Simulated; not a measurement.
Input and command of a plane-wave DFT calculation:

```yaml
crystal:
  lattice:
    - [3.8951767026, 0.0, 0.0]
    - [-1.9475883513, 3.3733219767, 0.0]
    - [0.0, 0.0, 4.5347072387]
  atoms:
    - { symbol: Ti, position: [0.0, 0.0, 0.5568] }
    - { symbol: Ta, position: [0.3333333333, 0.6666666667, 0.0] }
    - { symbol: Al, position: [0.6666666667, 0.3333333333, 0.4337] }
    - { symbol: C, position: [0.0, 0.0, 0.925] }
basis:
  ecutwfc: 420
kpoints:
  mp_grid: { grid: [6, 6, 4] }
hamiltonian:
  xc: pbe
scf:
  occupations: { method: gaussian, width: 0.1 }
  lower_state_search: "off"
output:
  forces: true
  stress: true
  eigenvalues: true
relax:
  adjacent_minimum: "off"
  f_tol: 0.04
  max_steps: 70
  cell: { stress_tol: 0.4 }
```

```bash
dft run input.yaml --threads 1 --pin off --max-ram 2560MiB --backend cpu --events-out ev --progress --plain --runs-dir out
```

Processor: Arm Neoverse V2, 1 thread, on a host shared with other jobs.

**Question.** How long does it run, and how much memory does it take?

**Answer.** About 32 s on 1 thread of Arm Neoverse V2, on a shared host, peak memory 0.37 GiB. It solves 20 bands at 24 k points (the mesh reduced by symmetry) with about 1153 plane waves (on the last cell), in 51 SCF iterations over 8 ionic steps.
